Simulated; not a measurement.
## LuB2Os2: reading a single point

```
CELL_PARAMETERS angstrom
0.00130 3.82613 -0.00667
3.87230 0.00130 0.00291
1.93342 1.92146 -4.47297
ATOMIC_POSITIONS crystal
Os 0.77419 0.20154 0.50689
Os 0.17334 0.65837 0.59781
Lu 0.96671 0.01870 0.02651
B 0.32762 0.37927 0.26442
B 0.60808 0.70526 0.72898
```

The numbers come from plane-wave PAW DFT: r2SCAN, no spin polarisation, 500 eV, 5×5×4 (shifted by 0, 0.5, 0.5 steps) k points, fermi-dirac occupations (width 0.1 eV). Nothing was relaxed.

- Electronic structure: It is a metal, with about 3.2 states/eV a cell as the mean within 0.25 eV of the Fermi level, mostly Os d (58 %), B p (18 %) and Lu d (14 %).
- Charges: Bader charges in e: Lu +1.67, B -0.32 to +0.25, Os -1.02 to -0.59. In the mean Lu gives up most and Os takes most.
- Formation energy: 0.20 eV an atom against the elements' usual phases (free molecules for gases, crystals otherwise, with no correction for O₂ or N₂), so at this geometry it isn't bound against them. Relaxing would lower it.
- Forces: The largest is on Os1: 7.35 eV/Å, components (6.08, -3.69, 1.89). It makes 140° with the line to a nearest neighbour, B5 at 1.81 Å, pointing away from it.
- Stress: The pressure is 20.6 GPa (compression positive), so with the atoms held at these fractions the cell would first expand; the forces are large, so a full relaxation may end otherwise. The principal stresses 9.5, 14.3, 38.1 GPa differ, so its shape would change too.

Origin: a cell with some sites substituted, so it need not be a known compound. Caveats: many states at the Fermi level without spin polarisation, so a magnetic state may lie lower; the k mesh is coarse if the cell is a metal; atoms or cell far from equilibrium.

The run behind this (5 atoms in its input) took 2 min of wall time on 2 threads (processor not recorded). The program was a development build.
